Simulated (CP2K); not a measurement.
# How the settings of CP2K move a run on CdF$_{2}$

Simulated with CP2K 2026.2. This is a test of settings. The cell was built from a prototype and was relaxed with r2SCAN in plane waves (unnamed code). Not every such cell is a known phase. All runs are without spin polarisation.

Space group Fm-3m (No. 225), cubic; a = 5.388 Å in the conventional setting, 13.04 Å³ an atom. Cd has 8 F at 2.33 Å; F has 4 Cd at 2.33 Å.

The base run uses PBE in the DZVP-MOLOPT-SR basis.

```
&GLOBAL
 PROJECT run
 RUN_TYPE ENERGY_FORCE
 PRINT_LEVEL LOW
&END GLOBAL
&FORCE_EVAL
 METHOD QS
 STRESS_TENSOR ANALYTICAL
 &DFT
  BASIS_SET_FILE_NAME BASIS_MOLOPT
  POTENTIAL_FILE_NAME GTH_POTENTIALS
  &QS
   EXTRAPOLATION USE_GUESS
  &END QS
  &MGRID
   CUTOFF 700
   REL_CUTOFF 50
  &END MGRID
  &XC
   &XC_FUNCTIONAL PBE
   &END XC_FUNCTIONAL
  &END XC
  &KPOINTS
   SCHEME MONKHORST-PACK 5 5 5
   SYMMETRY F
   FULL_GRID F
  &END KPOINTS
  &SCF
   ADDED_MOS 9
   EPS_SCF 1e-6
   MAX_SCF 80
   &DIAGONALIZATION
   &END DIAGONALIZATION
   &MIXING
    METHOD BROYDEN_MIXING
    ALPHA 0.3
   &END MIXING
   &SMEAR
    METHOD FERMI_DIRAC
    ELECTRONIC_TEMPERATURE [K] 232
   &END SMEAR
   &PRINT
    &ITERATION_INFO
    &END ITERATION_INFO
   &END PRINT
  &END SCF
  &PRINT
   &BAND_STRUCTURE
    FILE_NAME bands.bs
    ADDED_MOS 6
    &KPOINT_SET
     UNITS B_VECTOR
     SPECIAL_POINT 0.00000000 0.00000000 0.00000000
     NPOINTS 0
    &END KPOINT_SET
    &KPOINT_SET
     UNITS B_VECTOR
     SPECIAL_POINT 0.50000000 0.00000000 0.50000000
     NPOINTS 0
    &END KPOINT_SET
    &KPOINT_SET
     UNITS B_VECTOR
     SPECIAL_POINT 0.62500000 0.25000000 0.62500000
     NPOINTS 0
    &END KPOINT_SET
    &KPOINT_SET
     UNITS B_VECTOR
     SPECIAL_POINT 0.37500000 0.37500000 0.75000000
     NPOINTS 0
    &END KPOINT_SET
    &KPOINT_SET
     UNITS B_VECTOR
     SPECIAL_POINT 0.50000000 0.50000000 0.50000000
     NPOINTS 0
    &END KPOINT_SET
    &KPOINT_SET
     UNITS B_VECTOR
     SPECIAL_POINT 0.50000000 0.25000000 0.75000000
     NPOINTS 0
    &END KPOINT_SET
    &KPOINT_SET
     UNITS B_VECTOR
     SPECIAL_POINT 0.25000000 -0.50000000 -0.25000000
     NPOINTS 0
    &END KPOINT_SET
   &END BAND_STRUCTURE
  &END PRINT
 &END DFT
 &SUBSYS
  &CELL
   A 3.81014262 0.00000000 0.00000000
   B 1.90507131 3.29968030 0.00000000
   C 1.90507131 1.09989343 3.11096842
  &END CELL
  &COORD
   SCALED
   Cd 0.00000000 -0.00000000 -0.00000000
   F 0.25000000 0.25000000 0.25000000
   F 0.75000000 0.75000000 0.75000000
  &END COORD
  &KIND Cd
   BASIS_SET DZVP-MOLOPT-SR-GTH
   POTENTIAL GTH-PBE
  &END KIND
  &KIND F
   BASIS_SET DZVP-MOLOPT-SR-GTH
   POTENTIAL GTH-PBE
  &END KIND
 &END SUBSYS
 &PRINT
  &STRESS_TENSOR
  &END STRESS_TENSOR
  &FORCES
  &END FORCES
 &END PRINT
&END FORCE_EVAL
```

Command: `cp2k.psmp -i run.inp`. It took 13 s on 2 threads of AMD EPYC 9R45 96-Core Processor (Zen 5) (shared host), peak memory 0.39 GiB.

It converged with a gap of 3.04 eV and a pressure of 7.34 GPa (positive in compression). Pressures on CP2K's grid carry noise of some tenths of a GPa.

Each further run moved one setting: XC_FUNCTIONAL (functional, with the PBE potentials kept); REL_CUTOFF (grid cutoff relative to the Gaussians, in Ry); ALPHA (mixing weight); KPOINTS (Monkhorst-Pack mesh); EPS_SCF (SCF threshold). Changes are from the base run, which isn't itself converged in every setting; energies of another Hamiltonian, functional, basis or charge aren't compared, and those at a high electronic temperature are mostly its entropy term. CP2K's gap is over the listed points.

| setting | how it ended | gap change (eV) | energy change (meV/atom) | pressure change (GPa) | time (s) |
| --- | --- | --- | --- | --- | --- |
| XC_FUNCTIONAL = PADE | converged | -0.40 | – | -9.14 | 10 |
| REL_CUTOFF = 80 | converged | 0.00 | 0.0 | 0.00 | 14 |
| XC_FUNCTIONAL = OLYP | converged | 0.51 | – | 4.00 | 13 |
| ALPHA = 0.05 | converged | 0.00 | 0.0 | 0.00 | 13 |
| KPOINTS = 3x3x3 | converged | -0.01 | 2.8 | 0.07 | 9.4 |
| EPS_SCF = 1e-2 (poor on purpose) | converged | -0.01 | 0.0 | 0.01 | 6.2 |

REL_CUTOFF = 80 changes nothing that matters here. ALPHA = 0.05 changes nothing that matters here. EPS_SCF = 1e-2 changes nothing that matters here.

The runs are scalar-relativistic, without spin-orbit coupling.
